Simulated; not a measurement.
The calculation used DFT PBE, scalar-relativistic, plane waves, PAW. All cells share a 420 eV cutoff and Γ-centred k meshes spaced at most about 0.3 Å⁻¹ (about 0.25 or finer for metals, 2π included). No spin polarisation.

All energies are static (0 K, no zero-point motion).

Compare these two cells of Ti2SiSe2, each relaxed at this level.

A.

```
CELL_PARAMETERS angstrom
7.36383 0.00000 0.00000
0.00000 7.36383 0.00000
0.00000 0.00000 3.16600
ATOMIC_POSITIONS crystal
Ti 0.84523 0.34523 0.50000
Ti 0.65477 0.84523 0.50000
Ti 0.34523 0.15477 0.50000
Ti 0.15477 0.65477 0.50000
Si 0.00000 0.00000 0.00000
Si 0.50000 0.50000 0.00000
Se 0.14107 0.35893 0.00000
Se 0.35893 0.85893 0.00000
Se 0.64107 0.14107 0.00000
Se 0.85893 0.64107 0.00000
```

B.

```
CELL_PARAMETERS angstrom
-2.38438 2.38438 4.18039
2.38438 -2.38438 4.18039
2.38438 2.38438 -4.18039
ATOMIC_POSITIONS crystal
Ti 0.75000 0.25000 0.50000
Ti 0.25000 0.75000 0.50000
Si 0.00000 0.00000 0.00000
Se 0.65782 0.65782 0.00000
Se 0.34218 0.34218 0.00000
```

Question: Which is lower in energy, and by how much?

Answer: A is lower, by 13 meV/atom. A has space group P4/mbm (No. 127), 17.2 Å³/atom and no gap on its mesh; B has space group I4/mmm (No. 139), 19.0 Å³/atom and no gap. Counting Se or Si atoms around Ti (for each partner element, those within 1.25 times its shortest distance or 1.15 times the sum of covalent radii, where it is the nearest in units of that sum or under 1.3; a plus sign parts groups by distance over the sum of covalent radii), A has Ti 6+4 and B has Ti 4+4. B holds Se–Se pairs (shortest 2.64 Å); in A the shortest Se–Se distance is 2.94 Å, near bonding range too. The denser one is the lower, and pressure would at first widen the difference. In A, Ti is surrounded by 6 Se at 2.65–2.69 Å, 3 Ti at 3.17–3.22 Å and 4 Si at 3.20 Å; Si has 4 Se at 2.84 Å, 2 Si at 3.17 Å and 8 Ti at 3.20 Å; around Se lie 6 Ti at 2.65–2.69 Å, 2 Si at 2.84 Å, 1 Se at 2.94 Å and 2 Se at 3.17 Å. In B, around Ti lie 4 Se at 2.51 Å and 4 Si at 3.17 Å; Si has 2 Se at 2.86 Å and 8 Ti at 3.17 Å; around Se lie 4 Ti at 2.51 Å, 1 Se at 2.64 Å and 1 Si at 2.86 Å. Both come from invented guesses.

The k mesh leaves some 4 meV/atom of noise in the energy of each metallic cell. Cells relaxed within their symmetry can be saddle points.
